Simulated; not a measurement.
# Two states of SrCrF6

```
CELL_PARAMETERS angstrom
3.71403 2.16288 2.45669
-3.63110 2.16480 2.32725
0.04313 -4.18834 2.26807
ATOMIC_POSITIONS crystal
Sr 0.49789 0.49998 0.49270
F 0.25703 0.89528 0.25534
F 0.25956 0.25619 0.89863
F 0.89468 0.26271 0.25910
F 0.73629 0.09888 0.74128
F 0.11558 0.73626 0.73554
F 0.74224 0.74824 0.11268
Cr 0.99866 0.99167 0.99475
```

Method: r2SCAN, with U_eff = 5.87 eV on Cr d (all-electron-ortho-atomic projectors); PAW, plane waves to 500 eV, 4×4×4 (shifted by 0.5, 0.5, 0 steps) mesh, fermi-dirac occupations (width 0.0193 eV), atoms fixed.

State A: no moments (no spin polarisation). State B: Cr8 up (collinear spin).

Problem. Which state is lower, and how do they differ?

Solution. State B is lower by 246.2 meV an atom at zero smearing.

```json
{"state": "A", "free energy (meV/atom)": "246.2", "largest moment in a small sphere (μB)": "0.00", "net moment (μB/cell)": "0.00", "gap on mesh (eV)": "2.45", "pressure (GPa)": "-3.3", "largest force (eV/Å)": "0.86"}
{"state": "B", "free energy (meV/atom)": "0.0", "largest moment in a small sphere (μB)": "1.70", "net moment (μB/cell)": "2.00", "gap on mesh (eV)": "2.10", "pressure (GPa)": "-2.5", "largest force (eV/Å)": "1.15"}
```

Origin: a cell with some sites substituted, so it need not be a known compound. Caveats: an odd or shifted mesh can miss the band edges, so this level's true gap may be smaller.

Time and hardware: of two timed runs behind this (inputs of 8 atoms), the shorter took 97 s of wall time and the longer 2.1 min, on one thread (processor not recorded). The program was a development build.
